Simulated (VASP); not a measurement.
# Te2Pd (P-3m1) in VASP: a series of runs

Aim: see how the results for Te2Pd move with the level of theory and the settings. Levels: r2SCAN, PBE. Tasks: single point.

Program: VASP 6.6.1. These are calculated values, not measurements. Logs are shortened: lines on timing, memory, paths and dates and some standing lists are left out, and cuts for length are marked.

**1. The cell of the first run**

The structure is trigonal, space group P-3m1 (No. 164). Conventional cell: a = 4.054 Å, b = 4.054 Å, c = 5.183 Å, α = 90.00°, β = 90.00°, γ = 120.00°. Pd (site symmetry -3m) has 6 Te at 2.71 Å within 3.6 Å. Te (site symmetry 3m) has 3 Pd at 2.71 Å and 6 Te at 3.39 to 3.59 Å within 3.6 Å.

**2. Single point, r2SCAN**

The input, POSCAR:

```
Te2Pd
1.0
    4.0536363189      0.0000000000      0.0000000000
   -2.0268181594      3.5105520299      0.0000000000
    0.0000000000      0.0000000000      5.1831113035
Pd Te
1 2
Direct
    0.0000000000      0.0000000000      0.0000000000
    0.3333333333      0.6666666667      0.2631560410
    0.6666666667      0.3333333333      0.7368439590
```

The input, INCAR.step1:

```
PREC = Accurate
ENCUT = 520
ISMEAR = -1
SIGMA = 0.02
LREAL = False
LASPH = True
NELM = 100
NBANDS = 18
GGA = PE
ALGO = Normal
EDIFF = 1E-4
LWAVE = True
LCHARG = False
```

The input, INCAR.step2:

```
PREC = Accurate
ENCUT = 520
EDIFF = 1E-6
ISMEAR = -1
SIGMA = 0.02
LREAL = False
LASPH = True
NELM = 100
ALGO = Normal
ISIF = 2
LWAVE = False
LCHARG = False
METAGGA = R2SCAN
LMIXTAU = True
NBANDS = 18
ISTART = 1
```

The input, KPOINTS:

```
Automatic mesh
0
Gamma
  12 12 6
```

Potentials or basis: VASP PAW PBE potentials, release 64 (Pd, Te).

Started as:

```console
cat potpaw_PBE.64/Pd/POTCAR potpaw_PBE.64/Te/POTCAR > POTCAR
cp INCAR.step1 INCAR
mpirun -np 1 vasp_std > vasp.out
cp INCAR.step2 INCAR
mpirun -np 1 vasp_std > vasp.out
```

OUTCAR:

```text
PREC = Accurate
   ENCUT = 520
   EDIFF = 1E-6
   ISMEAR = -1
   LREAL = False
   LASPH = True
   NELM = 100
   ISIF = 2
   METAGGA = R2SCAN
   ISTART = 1

 ion  position               nearest neighbor table
   1  0.000  0.000  0.000-   2 2.71   3 2.71   3 2.71   2 2.71   3 2.71   2 2.71
   2  0.333  0.667  0.263-   1 2.71   1 2.71   1 2.71   3 3.39   3 3.39   3 3.39   3 3.59   3 3.59
                             3 3.59
   3  0.667  0.333  0.737-   1 2.71   1 2.71   1 2.71   2 3.39   2 3.39   2 3.39   2 3.59   2 3.59
                             2 3.59

  LATTYP: Found a hexagonal cell.
 ALAT       =     4.0536363189
 C/A-ratio  =     1.2786325402

  Lattice vectors:

 A1 = (   4.0536363189,   0.0000000000,   0.0000000000)
 A2 = (  -2.0268181594,   3.5105520299,   0.0000000000)
 A3 = (   0.0000000000,   0.0000000000,   5.1831113035)

Analysis of symmetry for initial positions (statically):
=====================================================================
 Subroutine PRICEL returns:
 Original cell was already a primitive cell.

 Routine SETGRP: Setting up the symmetry group for a
 hexagonal supercell.

 Subroutine GETGRP returns: Found 12 space group operations
 (whereof 12 operations were pure point group operations)
 out of a pool of 24 trial point group operations.

The static configuration has the point symmetry D_3d.

Analysis of symmetry for dynamics (positions and initial velocities):
=====================================================================
 Subroutine PRICEL returns:
 Original cell was already a primitive cell.

 Routine SETGRP: Setting up the symmetry group for a
 hexagonal supercell.

 Subroutine GETGRP returns: Found 12 space group operations
 (whereof 12 operations were pure point group operations)
 out of a pool of 24 trial point group operations.

The dynamic configuration has the point symmetry D_3d.

 Subroutine INISYM returns: Found 12 space group operations
 (whereof 12 operations are pure point group operations),
 and found     1 'primitive' translations

----------------------------------------------------------------------------------------

                                     Primitive cell

  volume of cell :      73.7583

  direct lattice vectors                    reciprocal lattice vectors
     4.053636319  0.000000000  0.000000000     0.246692086  0.142427742  0.000000000
    -2.026818159  3.510552030  0.000000000     0.000000000  0.284855485  0.000000000
     0.000000000  0.000000000  5.183111303     0.000000000  0.000000000  0.192934309

  length of vectors
     4.053636319  4.053636319  5.183111303     0.284855485  0.284855485  0.192934309

  position of ions in fractional coordinates (direct lattice)
     0.000000000  0.000000000  0.000000000
     0.333333333  0.666666667  0.263156041
     0.666666667  0.333333333  0.736843959

  ion indices of the primitive-cell ions
   primitive index   ion index
                 1           1
                 2           2
                 3           3

----------------------------------------------------------------------------------------

 KPOINTS: Automatic mesh

Automatic generation of k-mesh.
 Grid dimensions read from file:
 generate k-points for:   12   12    6

 Generating k-lattice:

  Cartesian coordinates                     Fractional coordinates (reciprocal lattice)
     0.020557674  0.011868979  0.000000000     0.083333333  0.000000000  0.000000000
     0.000000000  0.023737957  0.000000000     0.000000000  0.083333333  0.000000000
     0.000000000  0.000000000  0.032155718     0.000000000  0.000000000  0.166666667

  Length of vectors
     0.023737957  0.023737957  0.032155718

  Shift w.r.t. Gamma in fractional coordinates (k-lattice)
     0.000000000  0.000000000  0.000000000

 Subroutine IBZKPT returns following result:
 ===========================================

 Found    100 irreducible k-points:

 Following reciprocal coordinates:
            Coordinates               Weight
  0.000000  0.000000  0.000000      1.000000
  0.083333 -0.000000  0.000000      6.000000
  0.166667  0.000000  0.000000      6.000000
  0.250000  0.000000  0.000000      6.000000
  0.333333  0.000000  0.000000      6.000000
  0.416667  0.000000  0.000000      6.000000
[... 16 lines left out ...]
  0.166667  0.000000  0.166667      6.000000
  0.000000  0.166667  0.166667      6.000000
 [... further k-points ...]
   k-points           NKPTS =    100   k-points in BZ     NKDIM =    100   number of bands    NBANDS=     18
   number of dos      NEDOS =    301   number of ions     NIONS =      3
   total plane-waves  NPLWV =  36000
   dimension x,y,z NGX =    30 NGY =   30 NGZ =   40
   dimension x,y,z NGXF=    60 NGYF=   60 NGZF=   80
   ions per type =               1   2
   NGX,Y,Z   is equivalent  to a cutoff of  12.30, 12.30, 12.83 a.u.
   NGXF,Y,Z  is equivalent  to a cutoff of  24.61, 24.61, 25.66 a.u.
 SYSTEM =  unknown system
   PREC   = accura    normal or accurate (medium, high low for compatibility)
   ISTART =      1    job   : 0-new  1-cont  2-samecut
   ICHARG =      0    charge: 1-file 2-atom 10-const
   ISPIN  =      1    spin polarized calculation?
   LNONCOLLINEAR =      F non collinear calculations
   LSORBIT =      F    spin-orbit coupling
   LASPH  =      T    aspherical Exc in radial PAW
   ENCUT  =  520.0 eV  38.22 Ry    6.18 a.u.   7.54  7.54  9.64*2*pi/ulx,y,z
   NELM   =    100;   NELMIN=  2; NELMDL=  0     # of ELM steps
   EDIFF  = 0.1E-05   stopping-criterion for ELM
   LREAL  =      F    real-space projection
   EDIFFG = 0.1E-04   stopping-criterion for IOM
   NSW    =      0    number of steps for IOM
   IBRION =     -1    ionic relax: 0-MD 1-quasi-New 2-CG
   NFREE  =      0    steps in history (QN), initial steepest desc. (CG)
   ISIF   =      2    stress and relaxation
   ISYM   =      2    0-nonsym 1-usesym 2-fastsym
   POTIM  = 0.5000    time-step for ionic-motion
   TEBEG  =    0.0;   TEEND  =   0.0 temperature during run
   PSTRESS=    0.0 pullay stress
   NELECT =      22.0000    total number of electrons
   NUPDOWN=      -1.0000    fix difference up-down
   EMIN   =  10.00;   EMAX   =-10.00  energy-range for DOS
   EFERMI =   0.00;   METHOD = LEGACY
   ISMEAR =    -1;   SIGMA  =   0.02  broadening in eV -4-tet -1-fermi 0-gaus
   EFERMI_NEDOS =   21; number of points for ismear=-14 and -15
   IALGO  =     38    algorithm
   IMIX   =      4    mixing-type and parameters
     AMIX     =   0.40;   BMIX     =  1.00
     AMIX_MAG =   1.60;   BMIX_MAG =  1.00
  volume/ion in A,a.u.               =      24.59       165.92
  Fermi-wavevector in a.u.,A,eV,Ry     =   1.093819  2.067018 16.278556  1.196440
  Thomas-Fermi vector in A             =   2.230112
   LORBIT       =      0    0 simple, 1 ext, 2 COOP (PROOUT), +10 PAW based schemes
   METAGGA = R2SCAN    functional components
   LHFCALC =     F    Hartree Fock is set to
   AEXX    =    0.0000 exact exchange contribution
   IVDW    =     0    specifies the selected vdW correction
   LEPSILON=     F    determine dielectric tensor
   LRPA    =     F    only Hartree local field effects (RPA)
 non-spin polarized calculation
  energy-cutoff  :      520.00
  volume of cell :       73.76
 maximum number of plane-waves:      2004
   NGX = 15   NGY = 15   NGZ = 19

 number of electron      22.0000002 magnetization

 Free energy of the ion-electron system (eV)
  ---------------------------------------------------
  ext. energy  EPLUGINS =         0.00000000
  ---------------------------------------------------
  free energy    TOTEN  =       -74.80476398 eV

  energy without entropy =      -74.80151752  energy(sigma->0) =      -74.80314075

 E-fermi :   8.0358     XC(G=0): -11.0139

 val. band max:        8.0267856182   @ k =   0.0000   0.0000   0.3333
 cond. band min:       8.0374695978   @ k =   0.3333   0.1667   0.0000
 fundamental gap:      0.0106839796
 Fermi energy:         8.0357891770

 k-point     1 :       0.0000    0.0000    0.0000
  band No.  band energies     occupation
      1      -5.9718      2.00000
      2      -2.5473      2.00000
      3       1.6663      2.00000
      4       2.7419      2.00000
      5       2.7419      2.00000
      6       4.4304      2.00000
[... 10 lines left out ...]
     17      14.7981      0.00000
     18      18.0461      0.00000

 k-point     2 :       0.0833   -0.0000    0.0000
  band No.  band energies     occupation
      1      -5.9006      2.00000
      2      -2.5838      2.00000
      3       1.7521      2.00000
      4       2.7780      2.00000
      5       2.7942      2.00000
      6       4.3875      2.00000
[... 10 lines left out ...]
     17      14.9450      0.00000
     18      17.1086      0.00000

 k-point     3 :       0.1667    0.0000    0.0000
  band No.  band energies     occupation
      1      -5.6917      2.00000
      2      -2.6907      2.00000
      3       2.0017      2.00000
      4       2.8814      2.00000
      5       2.9411      2.00000
      6       4.2247      2.00000
[... 10 lines left out ...]
     17      15.5426      0.00000
     18      16.0913      0.00000

 k-point     4 :       0.2500    0.0000    0.0000
  band No.  band energies     occupation
      1      -5.3613      2.00000
      2      -2.8639      2.00000
      3       2.3892      2.00000
      4       3.0342      2.00000
      5       3.1002      2.00000
      6       3.8528      2.00000
[... 375 lines left out ...]
      4       2.7749      2.00000
      5       2.9321      2.00000
      6       4.3565      2.00000
[... 10 lines left out ...]
     17      15.1082      0.00000
     18      16.3468      0.00000

 k-point    23 :       0.1667    0.0000    0.1667
  band No.  band energies     occupation
      1      -5.5537      2.00000
      2      -3.0450      2.00000
      3       2.1906      2.00000
      4       2.9634      2.00000
      5       3.1267      2.00000
      6       4.2639      2.00000
[... 10 lines left out ...]
     17      14.9161      0.00000
     18      16.1622      0.00000

 k-point    24 :       0.0000    0.1667    0.1667
  band No.  band energies     occupation
      1      -5.5612      2.00000
      2      -3.0127      2.00000
      3       2.1008      2.00000
      4       2.8418      2.00000
      5       3.2544      2.00000
      6       4.0837      2.00000
[... 10 lines left out ...]
     17      15.9291      0.00000
     18      16.2056      0.00000

 [... further k-points ...]

------------------------ aborting loop because EDIFF is reached ----------------------------------------

  FORCE on cell =-STRESS in cart. coord.  units (eV):
  Direction    XX          YY          ZZ          XY          YZ          ZX
  --------------------------------------------------------------------------------------
  -------------------------------------------------------------------------------------
  Total        0.6135073      0.6135073      0.5376161      0.0000000      0.0000000     -0.0000000
  in kB       13.3266060     13.3266060     11.6780977      0.0000000      0.0000000     -0.0000000
  external PRESSURE =      12.7771032 kB  Pullay stress =       0.0000000 kB

 VOLUME and BASIS-vectors are now :
 -----------------------------------------------------------------------------
  energy-cutoff  :      520.00
  volume of cell :       73.76
      direct lattice vectors                 reciprocal lattice vectors
     4.053636319  0.000000000  0.000000000     0.246692086  0.142427742  0.000000000
    -2.026818159  3.510552030  0.000000000     0.000000000  0.284855485  0.000000000
     0.000000000  0.000000000  5.183111303     0.000000000  0.000000000  0.192934309

 POSITION                                       TOTAL-FORCE (eV/Angst)
 -----------------------------------------------------------------------------------
      0.00000      0.00000      0.00000         0.000000      0.000000      0.000000
     -0.00000      2.34037      1.36397        -0.000000      0.000000      0.072814
      2.02682      1.17018      3.81914         0.000000      0.000000     -0.072814
 -----------------------------------------------------------------------------------
    total drift:                                0.000000     -0.000000      0.000000

  FREE ENERGIE OF THE ION-ELECTRON SYSTEM (eV)
  ---------------------------------------------------
  free  energy   TOTEN  =       -74.8047639793 eV

  energy  without entropy=      -74.8015175154  energy(sigma->0) =      -74.80314075
```

It took 4.4 min on 1 thread of AMD EPYC 9R45 (Zen 5), shared host; peak memory 0.25 GiB.

What came out:

```
Free energy            : -74.8048 eV
Pressure               : 1.3 GPa
Largest force          : 0.073 eV/Å
Band gap on the k mesh : zero (bands 11 and 12 overlap by 1.46 eV)
```

Forces on the atoms (eV/Å):
```
Pd   0.000  0.000  0.000
Te   0.000  0.000  0.073
Te   0.000  0.000 -0.073
```

Caveat: the PAW data sets were made with another functional, which shifts forces and pressure a little; spin-orbit coupling is left out, which moves the levels of the heavy elements.

**3. Single point, PBE**

The input, INCAR:

```
  ALGO = Fast
  EDIFF = 1E-7
  ENCUT = 520
  GGA = PE
  ISIF = 2
  ISMEAR = -1
  LASPH = T
  LCHARG = T
  LELF = T
  LREAL = F
  LVHAR = T
  LWAVE = F
  NBANDS = 18
  NELM = 100
  PREC = Accurate
  SIGMA = 0.02
```

The input, KPOINTS:

```
k-points
0
Gamma
  12 12 6
```

POSCAR is that of step 2.

Potentials or basis: VASP PAW PBE potentials, release 64 (Pd, Te).

Started as:

```console
cat potpaw_PBE.64/Pd/POTCAR potpaw_PBE.64/Te/POTCAR > POTCAR
mpirun -np 1 vasp_std > vasp.out
```

Wall time 83 s (1 thread of AMD EPYC 9R45 (Zen 5), shared host); peak memory 0.24 GiB.

The run converged. Its results:

```
Free energy            : -12.4778 eV
Pressure               : 2.4 GPa
Largest force          : 0.169 eV/Å
Band gap on the k mesh : zero (bands 11 and 12 overlap by 1.49 eV)
```

Forces on the atoms (eV/Å):
```
Pd   0.000  0.000  0.000
Te   0.000  0.000  0.169
Te   0.000  0.000 -0.169
```

Stress tensor (GPa, compression positive):
```
2.68 0.00 0.00
0.00 2.68 0.00
0.00 0.00 1.81
```

Levels at points of the mesh, in eV from the Fermi level:
| k point | band 7 | band 8 | band 9 | band 10 | band 11 | band 12 | band 13 | band 14 | band 15 | band 16 |
| --- | --- | --- | --- | --- | --- | --- | --- | --- | --- | --- |
| (0.00, 0.00, 0.00) | -3.38 | -2.35 | -0.07 | -0.07 | 0.69 | 0.69 | 1.84 | 3.08 | 5.14 | 6.39 |
| (0.50, 0.00, 0.00) | -3.16 | -3.08 | -3.04 | -2.91 | -2.37 | 0.03 | 2.29 | 3.94 | 5.83 | 6.13 |
| (0.00, 0.00, 0.50) | -3.41 | -1.94 | -0.90 | -0.88 | -0.88 | 1.86 | 1.86 | 4.65 | 5.49 | 5.49 |
| (0.50, 0.00, 0.50) | -3.18 | -3.13 | -2.85 | -1.84 | -0.35 | 0.16 | 1.29 | 4.75 | 5.10 | 6.77 |

Caveat: spin-orbit coupling is left out, which moves the levels of the heavy elements.
